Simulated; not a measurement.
**What PbSe2 (model cell, started as fluorite) distorts into**

Aim: this structure of PbSe2 (model cell, started as fluorite) is to be tested for unstable modes, and one is followed downhill.

Method: DFT PBE, scalar-relativistic, plane waves, PAW.

The structure was built from a prototype and need not be the compound's stable phase.

### Step 1. Set-up

Symmetry: Fm-3m, No. 225, cubic system. The conventional cell has a = 7.125 Å, b = 7.125 Å, c = 7.125 Å, α = 90.00°, β = 90.00°, γ = 90.00°. Nearest to Pb lie 8 Se at 3.09 Å. Nearest to Se lie 4 Pb at 3.09 Å. Farther neighbours and most contacts between anions are not listed.

Coordinates:

```cif
data_structure
_symmetry_space_group_name_H-M 'Fm-3m'
_symmetry_Int_Tables_number 225
_cell_length_a 7.1254
_cell_length_b 7.1254
_cell_length_c 7.1254
_cell_angle_alpha 90.000
_cell_angle_beta 90.000
_cell_angle_gamma 90.000
_cell_volume 361.77
loop_
_atom_site_label
_atom_site_type_symbol
_atom_site_symmetry_multiplicity
_atom_site_Wyckoff_symbol
_atom_site_fract_x
_atom_site_fract_y
_atom_site_fract_z
_atom_site_occupancy
Pb1 Pb 4 a 0.00000 0.00000 0.00000 1
Se1 Se 8 c 0.25000 0.75000 0.75000 1
```

### Step 2. Phonons on a q mesh

The cell comes from relaxations at this level that are not shown. Stability and thermal properties need the whole zone. Linear response on a 2×2×2 q mesh gives force constants as far as a supercell of that size would.

The input, input.yaml:

```yaml
crystal:
  lattice:
    - [0.0, 3.5627168361, 3.5627168361]
    - [3.5627168361, 0.0, 3.5627168361]
    - [3.5627168361, 3.5627168361, 0.0]
  atoms:
    - { symbol: Pb, position: [0.0, 0.0, 0.0] }
    - { symbol: Se, position: [0.25, 0.25, 0.25] }
    - { symbol: Se, position: [0.75, 0.75, 0.75] }
kpoints:
  mp_grid: { grid: [10, 10, 10] }
hamiltonian:
  xc: pbe
scf:
  occupations: { method: methfessel_paxton, width: 0.15 }
output:
  eigenvalues: true
phonons:
  method: dfpt
  qmesh: [2, 2, 2]
  temperatures: { t_max: 1000, t_step: 50 }
  qpath:
    path:
      - [[0.0, 0.0, 0.0], [0.5, 0.0, 0.5], [0.625, 0.25, 0.625]]
      - [[0.375, 0.375, 0.75], [0.0, 0.0, 0.0], [0.5, 0.5, 0.5], [0.5, 0.25, 0.75], [0.5, 0.0, 0.5]]
    npoints: 10
```

Started as:

```sh
$ dft run input.yaml --threads 4 --pin off --max-ram 7168MiB --backend cpu --events-out ev --progress --plain --runs-dir out
```

Numbers of over 12 decimals in the logs are rounded to 6 here.

Output:

```text
Warning: phonons: the dynamical matrix that this run interpolates holds no multipole term above the dipole-dipole one, and a site of this crystal is no centre of inversion, so its interpolated transverse optical and acoustic branches and sound speeds can stay off near Gamma, and the density of states and the thermodynamics with them. What a run solves at a wave vector of phonons.qpoints, Gamma apart, where the deck admits one, is free of this, and under fd what a larger phonons.supercell samples
Engine: dft, x86_64-unknown-linux-gnu
Pseudopotentials: kind: paw
Pseudopotential: Pb, paw, valence charge 14, recommended cutoff 420 eV (normal), Pb.paw
Pseudopotential: Se, paw, valence charge 16, recommended cutoff 420 eV (normal), Se.paw
Functional definition: PBE
  parameter kappa = 0.804
  parameter beta = 0.066725
  exchange = pbe_x(kappa = kappa, mu = beta*pi^2/3)
  correlation = pbe_c(beta = beta)
Crystal: 3 atoms, lattice volume = 90.443 Å³
Basis set: ecut = 420 eV, 1807 PW (Γ), exchange–correlation on 72×72×72 points (8 copies of the dense FFT grid, shifted against one another)
Bands: 28, of which v1, the nominal top of the filled ones, is band 23 counted from 1 (22 counted from 0)
Symmetry: 48 space group operations
k-points: 47 of 1000
Non-local potential: Pb, projectors of the file, l = 0: 2, l = 1: 2, l = 2: 2, l = 3: 2
Non-local potential: Se, projectors of the file, l = 0: 2, l = 1: 2, l = 2: 3, l = 3: 1
PAW form: soft (Blöchl's): semilocal exchange-correlation on the pseudo side does not see the compensation charge
PAW one-centre angular grid: Pb, 590 points (default); XC on 64 Gauss nodes
PAW one-centre angular grid: Se, 590 points (default); XC on 64 Gauss nodes
Initial density: superposition of atomic densities (neutral atoms: chi_scale 0, normalization atom), corrected by the library's trained network
Initial wavefunctions: pseudopotential atomic-orbital guess
Functional: x = pbe(κ = 0.804, μ = 0.219515), c = pbe(β = 0.066725)
SCF iter   1: F=—  HF=-22844.248008 eV  |F-HF|=—  |Δ(HF+E_count)|=         —  Δρ=1.66e-3  dr2=1.83e-3  ethr=1.77e-3  ⟨swp⟩=6.1  Hψ=5435  notcnv=0
preconditioner: auto → LDOS  [metal: Δε(μ)=0.028 eV  Ē_g=13.274 eV  σ=0.150 eV  W_gap=0.16  n_scr=14 (ndim 8)  ℏωp=19.9 eV  f_vac=0.105  D(μ)=4.63/eV (n_scr^D=50)  β→1.0]
SCF iter   2: F=—  HF=-22844.246876 eV  |F-HF|=—  |Δ(HF+E_count)|=   1.13e-3  S|Δr|=    0.00e0  Δρ=4.36e-4  dr2=1.99e-4  ethr=3.99e-6  ⟨swp⟩=2.0  Hψ=2327  notcnv=0
SCF iter   3: F=—  HF=-22844.246864 eV  |F-HF|=—  |Δ(HF+E_count)|=   1.11e-5  S|Δr|=    0.00e0  Δρ=3.09e-4  dr2=6.04e-5  ethr=4.33e-7  ⟨swp⟩=2.0  Hψ=2403  notcnv=0
SCF iter   4: F=—  HF=-22844.246834 eV  |F-HF|=—  |Δ(HF+E_count)|=   3.03e-5  S|Δr|=    0.00e0  Δρ=5.57e-5  dr2=5.18e-6  ethr=1.31e-7  ⟨swp⟩=2.0  Hψ=2393  notcnv=0
SCF iter   5: F=—  HF=-22844.246833 eV  |F-HF|=—  |Δ(HF+E_count)|=   1.41e-6  S|Δr|=    0.00e0  Δρ=1.46e-5  dr2=4.55e-7  ethr=1.13e-8  ⟨swp⟩=2.1  Hψ=2289  notcnv=0
SCF iter   6: F=—  HF=-22844.246834 eV  |F-HF|=—  |Δ(HF+E_count)|=   8.22e-7  S|Δr|=    0.00e0  Δρ=4.26e-6  dr2=6.89e-9  ethr=9.89e-10  ⟨swp⟩=2.0  Hψ=2404  notcnv=0
SCF iter   7: F=—  HF=-22844.246834 eV  |F-HF|=—  |Δ(HF+E_count)|=   2.32e-8  S|Δr|=    0.00e0  Δρ=5.86e-7  dr2=2.86e-10  ethr=1.50e-11  ⟨swp⟩=2.0  Hψ=2435  notcnv=0
SCF iter   8: F=—  HF=-22844.246834 eV  |F-HF|=—  |Δ(HF+E_count)|=  1.02e-10  S|Δr|=    0.00e0  Δρ=1.10e-7  dr2=1.14e-11  ethr=1.00e-12  ⟨swp⟩=2.0  Hψ=2406  notcnv=0
SCF iter   9: F=-22844.246834 eV  HF=-22844.246834 eV  |F-HF|=7.28e-12  |Δ(HF+E_count)|=  1.46e-11  S|Δr|=    0.00e0  Δρ=1.41e-8  dr2=3.03e-13  ethr=1.00e-12  ⟨swp⟩=5.5  Hψ=5707  notcnv=0
SCF 1 converged in 9 iterations: F = -22844.246834 eV  dr2 = 3.03e-13
  greatest PAW one-centre occupation: 1.000 electrons in one spin orbital (limit 2), on the Se atom at site 2 (counted from 0), in its partial waves of l = 2
Initial density: read from a saved state, or passed on in memory by an earlier SCF of this step, an earlier step, the calling program or the single point that the run made first
iter 1 solved again at ethr=5.29e-8 eV; its pass at ethr=3.10e-3 eV (dr2=2.44e-5 eV) is discarded
SCF iter   1: F=—  HF=-22844.246832 eV  |F-HF|=—  |Δ(HF+E_count)|=         —  Δρ=2.55e-7  dr2=5.28e-11  ethr=5.29e-8  ⟨swp⟩=3.1  Hψ=9011  notcnv=0
eigensolver tolerance schedule: the retry pair's looser diagonalisation over-reported the residual by 461127.83 of it (diagonalisation noise at an unbounded share of the residual, at the tolerance the schedule requests for it); recorded, not acted on — ethr = c·dr2/N_el stays at c = 1.0e-1
preconditioner: auto → LDOS  [metal: Δε(μ)=0.026 eV  Ē_g=13.276 eV  σ=0.150 eV  W_gap=0.14  n_scr=14 (ndim 8)  ℏωp=19.9 eV  f_vac=0.108  D(μ)=4.62/eV (n_scr^D=50)  β→1.0]
SCF iter   2: F=—  HF=-22844.246834 eV  |F-HF|=—  |Δ(HF+E_count)|=   1.22e-6  S|Δr|=    0.00e0  Δρ=3.59e-7  dr2=8.82e-11  ethr=1.00e-12  ⟨swp⟩=3.7  Hψ=3639  notcnv=0
SCF iter   3: F=—  HF=-22844.246834 eV  |F-HF|=—  |Δ(HF+E_count)|=  4.73e-11  S|Δr|=    0.00e0  Δρ=1.53e-7  dr2=1.66e-11  ethr=1.00e-12  ⟨swp⟩=2.0  Hψ=2057  notcnv=0
SCF iter   4: F=-22844.246834 eV  HF=-22844.246834 eV  |F-HF|=1.46e-11  |Δ(HF+E_count)|=    0.00e0  S|Δr|=    0.00e0  Δρ=9.50e-8  dr2=6.64e-12  ethr=1.00e-12  ⟨swp⟩=3.0  Hψ=3212  notcnv=0
SCF 2 converged in 4 iterations: F = -22844.246834 eV  dr2 = 6.64e-12
phonons: the bands overlap, so this run is a metal and interpolates without the dipole-dipole term. If the crystal is really an insulator or semiconductor, its LO-TO splitting is missing
NSCF: frozen V_eff on 47 k-points
WARN: eigensolver did not converge in 5 slots of this pass, the one above among them; of largest residual over every band (k=22): 1 band(s) unlocked (lowest unlocked band 27, counted from 0; max residual 6.13e-6 eV among the unlocked bands, 6.13e-6 eV over every band); of lowest unlocked band (k=1): band 27
NSCF: frozen V_eff on 102 k-points
DFPT response loops at q = (0, 0, 0) (fractional): preconditioner auto → Kerker (q_TF=auto, 2.438 Å⁻¹) (partly filled bands, converged f_vac=0.108); β = 1.00, the filter's whole step (`scf.mixing.beta` (0.50) is not read by the response loops under this deck's `scf.mixing.preconditioner`; to damp them name `kerker` or `kerker_dos`, under which they read `scf.mixing.beta`, and type it under 1.00, their step now; both keys bind the ground state too); Broyden in place of MSR1
NSCF: frozen V_eff on 564 k-points
DFPT response loops at q = (0, 0, -0.5) (fractional): mixed as the last ones told, above
NSCF: frozen V_eff on 342 k-points
DFPT response loops at q = (0, -0.5, -0.5) (fractional): mixed as the last ones told, above
SCF converged after 9 iterations
Stability not checked: this state was not tested for a lower state beside it, because cold or Methfessel-Paxton smearing, or corrected tetrahedra, fill the levels in a way that the test cannot read (fill_not_monotonic; see scf.lower_state_search)
Free energy (F): -22844.246834 eV
Harris-Foulkes:  -22844.246834 eV  (|F-HF|=7.28e-12)
Internal energy: -22844.243536 eV  (E = F + TS)
E sigma→0 (E₀):  -22844.246009 eV
Entropy (-TS):   -0.003298 eV (-1.099 meV/atom)
Fermi energy:    6.860190 eV
--- Per-component energies (eV) ---
  E_band       = -871.221091
  E_kinetic    = 521.232868
  E_local      = -6271.097328  (includes V_loc(G=0)·N_el)
  E_nonlocal   = -840.286014
  E_hartree    = 2970.524428
  E_xc         = -427.215235
  E_vxc        = -325.981697  (∫ρ·V_xc dr)
  E_paw        = -14227.625582  (= ΣΔE_a)
  E_vpaw       = 103.863464  (= ΣTr[D̂ρ^β])
  E_aug_tail   = -0.001222  (compensation charges beyond the density's cutoff)
  E_ewald      = -4569.775451
  E_smearing   = -0.003298  (= −TS)
  E_closure    = 0.000000  (closes the sum)
  Σ components = -22844.246834   (vs F -22844.246834, Δ=0.00e0)
--- Band table (eV; the first three rows and the last of 47) ---
  k-point 0: bands = [... 19 lower, 4.7647, 4.7647, 5.9021, 5.9021, 5.9021, 9.3469, 9.3469, 9.3469, ... 1 higher]
  k-point 1: bands = [... 19 lower, 4.7214, 4.7214, 5.8665, 5.8665, 6.2904, 9.4047, 9.4693, 9.4693, ... 1 higher]
  k-point 2: bands = [... 19 lower, 4.6219, 4.6219, 5.7610, 5.7610, 6.8413, 9.7942, 9.8264, 9.8264, ... 1 higher]
  k-point 46: bands = [... 19 lower, 4.1754, 5.2670, 6.1251, 7.2970, 7.4044, 11.0684, 11.0817, 11.7476, ... 1 higher]
--- Phonons (Γ-DFPT): 2 representative perturbations + reference (Σ response iterations 6) ---
  ASR residual: 1.670e-5 → 0.000e0 eV/Å²; symmetrization residual: 1.803e-8 eV/Å²
  ASR residual per site (eV/Å²): 4.23e-6 1.67e-5 1.67e-5
  Γ frequencies (cm⁻¹): 0.00 0.00 0.00 67.49 67.49 67.49 74.74 74.74 74.74
--- Phonons (arbitrary-q DFPT): 3 irreducible q on the 2×2×2 mesh ---
  q = [0.0000, 0.0000, 0.0000] (star 1, of the zone-centre solve; hermiticity 1.96e-8, symmetrization 1.06e-11): -0.00 -0.00 0.00 67.49 67.49 67.49 74.74 74.74 74.74
  q = [0.0000, 0.0000, -0.5000] (star 4, 2 solved perturbations on 282 of 1000 k-point pairs; hermiticity 1.51e-5, symmetrization 1.09e-11): -71.06 -54.15 -54.15 -24.93 60.04 60.04 65.16 71.94 71.94
  q = [0.0000, -0.5000, -0.5000] (star 3, 4 solved perturbations in 546 linear systems a pass and spin channel, the states on 171 of 1000 k-point pairs; hermiticity 1.73e-5, symmetrization 2.38e-12): -84.61 -35.86 -35.86 43.32 43.32 49.88 80.86 80.86 85.69
  sum rule: each row above includes the acoustic sum rule's correction from the zone centre's row sums; it moved no ω² by more than (0.24 cm⁻¹)²
  mesh force constants: q→R imaginary residual 5.08e-17; ASR residual 1.670e-5 → 0.000e0 eV/Å²; symmetrization residual 1.110e-15 eV/Å²
  interpolated dispersion: 62 rows × 9 modes
  density of states and harmonic sums: on the 16×16×16 q-mesh, interpolated from the force constants of a 2×2×2 supercell (no non-analytic term)
  largest difference from the sums on the solved wave vectors: F 1.20e-1 eV, S 1.31e-4 and C_V 2.40e-5 eV/K
  zero-point energy: 0.020660 eV/cell   skipped modes (ω ≤ 0): 482, of them read as no rigid motion or as one in doubt: 479 (3.363e0 modes/cell left out, lowest -84.61 cm⁻¹)   left out of the sums: 3.74e-1 of the cell's modes: C_V's classical limit lies that fraction below 3 k_B per atom; for a crystal, a wire or a layer, F and S can be off by more, and a phonons.interpolated_qmesh denser along its periods is the remedy for the sampling
```

Wall time 2.9 min (4 threads of Intel Xeon 6975P-C (Granite Rapids), shared host); peak memory 1.9 GiB; 7 min of CPU time.

Numbers from this step:

| Quantity | Value |
| --- | --- |
| volume per atom | 30.15 Å³ |
| gap on the k-mesh | 0 eV |
| sum-rule residual before enforcement | 1.67e-5 eV/Å² |
| lowest frequency on the path | -84.61 cm⁻¹ |
| point group | m-3m |
| highest frequency on the path or at a solved wavevector | 88.2 cm⁻¹ |
| highest optical mode at the zone centre (no LO-TO term) | 74.74 cm⁻¹ |
| lowest optical zone-centre mode | 67.49 cm⁻¹ |
| lowest mode on the q mesh (acoustic modes at Γ apart) | -84.61 cm⁻¹ |

Frequencies (cm⁻¹) solved at each irreducible wavevector; negative means imaginary. Frequencies by wavevector, by row:

```
q in reciprocal lattice units  star  mode 1  mode 2  mode 3  mode 4  mode 5  mode 6  mode 7  mode 8  mode 9
                        0 0 0     1       0       0       0    67.5    67.5    67.5    74.7    74.7    74.7
                     0 0 -0.5     4   -71.1   -54.1   -54.1   -24.9      60      60    65.2    71.9    71.9
                  0 -0.5 -0.5     3   -84.6   -35.9   -35.9    43.3    43.3    49.9    80.9    80.9    85.7
```

Interpolated from a 2×2×2 q mesh. Phonon branches along the path, in cm⁻¹:

```csv
point,branch 1,branch 2,branch 3,branch 4,branch 5,branch 6,branch 7,branch 8,branch 9
Γ,0,0,0,68,68,68,75,75,75
halfway,-44,-33,-33,36,49,49,77,79,79
X,-85,-36,-36,43,43,50,81,81,86
halfway,-82,-35,-35,23,40,57,75,81,86
U,-73,-39,-33,-32,32,61,63,83,85
jump to K,-73,-39,-33,-32,32,61,63,83,85
halfway,-53,-21,-10,18,40,42,70,76,81
Γ,0,0,0,68,68,68,75,75,75
halfway,-35,-32,-32,25,58,58,70,76,76
L,-71,-54,-54,-25,60,60,65,72,72
halfway,-60,-60,-43,21,35,42,69,77,83
W,-57,-56,-29,-28,-28,67,71,71,88
halfway,-78,-35,-33,16,21,62,74,78,88
X,-85,-36,-36,43,43,50,81,81,86
```

The phonon branches as a text plot (rows in cm⁻¹):

```
     85 |         ***************                    ************
     77 |***************     ******************    ******   *****
     70 |*              *      ***    **  ********************
     63 | **             ******     **  ***    ****      *  **
     56 |  ****       ***  *      ***    * *****  **    *     **
     49 |      *******      *    ***      *        **  *        *
     41 |   *   ********     ** *          *        ***        **
     34 |      *        ***    * *                   **        *
     27 |    **            ****             *          *      *
     20 |   *          *        *                   * *
     13 |  *                                 *          *    *
      5 | *
     -2 |*   **                     *****
     -9 | *                    *******   *         *   *
    -16 |  *            *    **  ****     *   *             **
    -23 |   *               *  **          *   ****     ** *
    -31 |    ***        *******   **        *            ******
    -38 |       ********* *  **             **         **    ****
    -45 |      *                 *           **      **
    -52 |                  **   *              ******      *
    -59 |       *           ****              *    *********
    -67 |                  *                   **  ***
    -74 |        *       **                      **         **
    -81 |         *******                                     ***
         Γ           X  U|K            Γ         L        W     X
```

Symmetry leaves 3 wavevectors to solve. The lowest mode among them, the acoustic zeros apart, lies at q = (0, -0.5, -0.5) and is imaginary, 84.6i cm⁻¹, so the energy falls along it.

### Step 3. The mode frozen in, largest atomic shift 0 Å

The mode followed lies at q = (0, -0.5, -0.5) with frequency 84.6i cm⁻¹, the softest among the wavevectors solved. At small amplitude the distorted cell has space group no. 137 by a symmetry search on the positions. The undistorted cell that holds it gives the zero of energy on the same k mesh.

System of this step: PbSe2 (model cell, started as fluorite). The structure is cubic, space group Fm-3m (No. 225). The conventional cell has a = 7.125 Å, b = 7.125 Å, c = 7.125 Å, α = 90.00°, β = 90.00°, γ = 90.00°. Nearest to Pb lie 8 Se at 3.09 Å. Nearest to Se lie 4 Pb at 3.09 Å. Farther neighbours and most contacts between anions are not listed.

The input, input.yaml:

```yaml
crystal:
  lattice:
    - [0.0, -3.5627168361, -3.5627168361]
    - [0.0, 3.5627168361, -3.5627168361]
    - [7.1254336721, 0.0, 0.0]
  atoms:
    - { symbol: Pb, position: [0.5, 0.5, 0.5] }
    - { symbol: Pb, position: [0.0, 0.0, 0.0] }
    - { symbol: Se, position: [0.0, 0.5, 0.75] }
    - { symbol: Se, position: [0.5, 0.0, 0.25] }
    - { symbol: Se, position: [1.0, 0.5, 0.25] }
    - { symbol: Se, position: [0.5, 0.0, 0.75] }
kpoints:
  mp_grid: { grid: [6, 6, 6] }
hamiltonian:
  xc: pbe
scf:
  occupations: { method: methfessel_paxton, width: 0.15 }
output:
  forces: true
  stress: true
  eigenvalues: true
```

Output:

```text
[...]
Crystal: 6 atoms, lattice volume = 180.886 Å³
Basis set: ecut = 420 eV, 3563 PW (Γ), exchange–correlation on 72×72×96 points (8 copies of the dense FFT grid, shifted against one another)
Bands: 56, of which v1, the nominal top of the filled ones, is band 46 counted from 1 (45 counted from 0)
Symmetry: 32 space group operations
[...]
k-points: 40 of 216
[...]
k-point 0: bands = [... 42 lower, 5.9000, 5.9000, 5.9014, 7.1992, 7.1992, 7.5088, 9.3458, 9.3466, ... 6 higher]
  k-point 1: bands = [... 42 lower, 5.9234, 6.0582, 6.0582, 7.1254, 7.1254, 7.2520, 9.2073, 9.5013, ... 6 higher]
  k-point 2: bands = [... 42 lower, 5.9354, 6.3549, 6.3549, 6.6370, 6.9281, 6.9281, 9.0076, 9.2159, ... 6 higher]
  k-point 39: bands = [... 42 lower, 6.1836, 6.1836, 7.3199, 7.3199, 7.3733, 7.3733, 10.9641, 10.9641, ... 6 higher]
[key lines of the parts left out:]
SCF converged after 6 iterations
Free energy (F): -45688.497571 eV
Fermi energy:    6.871874 eV
P = ⅓ Tr σ = 0.0003 GPa (0.003 kbar)
```

Run time: 9.3 s. Hardware: 4 threads; peak memory 0.74 GiB; 25 s of CPU time.

Numbers from this step:

```yaml
pressure: 3.19e-4 GPa
energy_from_the_undistorted_cell: 0 meV/atom
```

The run ends at a pressure of 0.00 GPa.

### Step 4. The mode frozen in, largest atomic shift 0.45 Å

The atoms are moved along the unstable eigenvector, the largest shift by 0.45 Å, with the cell fixed.

input.yaml, the sections that differ from step 3:

```yaml
crystal:
  lattice:
    - [0.0, -3.5627168361, -3.5627168361]
    - [0.0, 3.5627168361, -3.5627168361]
    - [7.1254336721, 0.0, 0.0]
  atoms:
    - { symbol: Pb, position: [0.5, 0.5, 0.5] }
    - { symbol: Pb, position: [0.0, 0.0, 0.0] }
    - { symbol: Se, position: [0.0, 0.5, 0.6868459492] }
    - { symbol: Se, position: [0.5, 0.0, 0.3131540508] }
    - { symbol: Se, position: [1.0, 0.5, 0.1868459492] }
    - { symbol: Se, position: [0.5, 0.0, 0.8131540508] }
# kpoints, hamiltonian, scf, output: as in step 3
```

Output:

```text
[...]
Crystal: 6 atoms, lattice volume = 180.886 Å³
Basis set: ecut = 420 eV, 3563 PW (Γ), exchange–correlation on 72×72×96 points (8 copies of the dense FFT grid, shifted against one another)
Bands: 56, of which v1, the nominal top of the filled ones, is band 46 counted from 1 (45 counted from 0)
Symmetry: 16 space group operations
[...]
k-points: 40 of 216
[...]
k-point 0: bands = [... 42 lower, 5.0803, 5.5094, 6.4994, 6.8698, 6.8698, 7.1775, 9.0668, 9.7212, ... 6 higher]
  k-point 1: bands = [... 42 lower, 5.4518, 5.5780, 6.4051, 6.8788, 6.8788, 6.9776, 8.9632, 9.5737, ... 6 higher]
  k-point 2: bands = [... 42 lower, 5.7207, 5.7787, 6.0849, 6.5221, 6.8893, 6.8893, 8.8678, 9.2600, ... 6 higher]
  k-point 39: bands = [... 42 lower, 6.2034, 6.2034, 6.6530, 6.6530, 7.8702, 7.8702, 11.3327, 11.3327, ... 6 higher]
[key lines of the parts left out:]
SCF converged after 6 iterations
Free energy (F): -45688.729961 eV
Fermi energy:    6.755514 eV
P = ⅓ Tr σ = -0.2158 GPa (-2.158 kbar)
```

Wall time 7.5 s (4 threads); peak memory 0.74 GiB; 24 s of CPU time.

This step gave:

```yaml
pressure: -0.2158 GPa
energy_from_the_undistorted_cell: -38.92 meV/atom
```

The energy, extrapolated to zero smearing, is -38.92 meV/atom against the undistorted cell.

The run ends at a pressure of -0.22 GPa, with forces up to 0.034 eV/Å.

### Step 5. Energy along the mode, all amplitudes (two of the runs are shown above)

An imaginary frequency means negative curvature, so the energy should fall and then rise again as anharmonic terms take over.

Numbers from this step:

- depth at the lowest point sampled: 38.92 meV/atom
- largest atomic shift at that point: 0.45 Å

The energy from the parent by largest atomic shift:

| largest atomic shift (Å) | energy from the parent (meV/atom) |
| --- | --- |
| 0.000 | 0 |
| 0.040 | -1.09 |
| 0.080 | -4.01 |
| 0.140 | -10.5 |
| 0.220 | -20.1 |
| 0.320 | -31.9 |
| 0.450 | -38.9 |
| 0.600 | -19.4 |

Displacement at unit largest shift by atom:

```
atom  x (Å)  y (Å)  z (Å)  size
 Pb1   0.00   0.00   0.00  0.00
 Pb2   0.00   0.00   0.00  0.00
 Se3  -1.00   0.00   0.00  1.00
 Se4   1.00   0.00   0.00  1.00
 Se5  -1.00   0.00   0.00  1.00
 Se6   1.00   0.00   0.00  1.00
```

The lowest of the steps tried is at 0.45 Å, 38.9 meV/atom below the parent; the bottom of the well need not coincide with a step.

(Part 1 of 2 ends here.)

[Logs are printed without paths, hosts, clocks, repeated set-up lines and the standing remarks that a program may print on its own settings, such as how far it seeks lower states.]

[Hosts, paths, dates, database ids (printed as entryN), source tags and the programs' standing remarks are cut or masked in the printed files.]
